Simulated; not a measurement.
All numbers below come from DFT PBE, scalar-relativistic, plane waves, PAW. Cutoff 420 eV, Γ-centred meshes of about 0.25 Å⁻¹ or finer for metals and 0.3 Å⁻¹ for insulators (2π included), Gaussian smearing. No spin polarisation.

This relaxed Si₅Mo₂ cell comes from a structure search over trial cells.

```cif
data_structure
_symmetry_space_group_name_H-M 'P1'
_symmetry_Int_Tables_number 1
_cell_length_a 4.5823
_cell_length_b 4.6447
_cell_length_c 5.8938
_cell_angle_alpha 72.113
_cell_angle_beta 70.664
_cell_angle_gamma 70.702
_cell_volume 108.93
loop_
_atom_site_label
_atom_site_type_symbol
_atom_site_symmetry_multiplicity
_atom_site_Wyckoff_symbol
_atom_site_fract_x
_atom_site_fract_y
_atom_site_fract_z
_atom_site_occupancy
Si1 Si 1 a 0.61696 0.62440 0.96083 1
Si2 Si 1 a 0.17277 0.31091 0.94796 1
Si3 Si 1 a 0.79126 0.81371 0.50981 1
Si4 Si 1 a 0.32643 0.31972 0.48860 1
Si5 Si 1 a 0.97582 0.82237 0.06927 1
Mo1 Mo 1 a 0.35286 0.88846 0.29137 1
Mo2 Mo 1 a 0.76390 0.22045 0.73216 1
```

**Question.** Is it a true minimum?

**Answer.** As far as tested, yes. The phonons at Γ show no imaginary mode. (Phonon run: 8×8×6 k mesh, Gaussian smearing of 0.10 eV.) After random moves of the atoms it relaxes back. Other q points weren't tested. The optical modes at Γ run from 127 to 492 cm⁻¹. Si on its first site is surrounded by 2 Mo at 2.39–2.43 Å, 3 Si at 2.45–2.47 Å, 1 Si at 2.69 Å, 1 Mo at 2.88 Å and 2 Si at 2.90–3.04 Å; Si on its second site is surrounded by 4 Si at 2.47–2.55 Å, 2 Mo at 2.49–2.53 Å, 1 Mo at 2.78 Å and 1 Si at 2.90 Å; around Si on its third site lie 3 Si at 2.44–2.60 Å, 4 Mo at 2.55–2.69 Å and 1 Si at 2.75 Å; Mo on its first site is surrounded by 8 Si at 2.39–2.67 Å; 3 more sites not described.

Phonons of metals hang on the k mesh and the smearing.

Wall times, where recorded: PBE cell relaxation (7 atoms), 4.1 min on one thread; PBE phonon run, 7 min on 3 threads. They ran on Arm Neoverse V2. Launch command of the longer: `dft run input.yaml --threads 3 --pin off --max-ram 7680MiB --backend cpu --events-out ev --progress --plain --runs-dir out`. The times give a sense of scale, and aren't a controlled comparison. The hosts were shared, and the program was a development build.
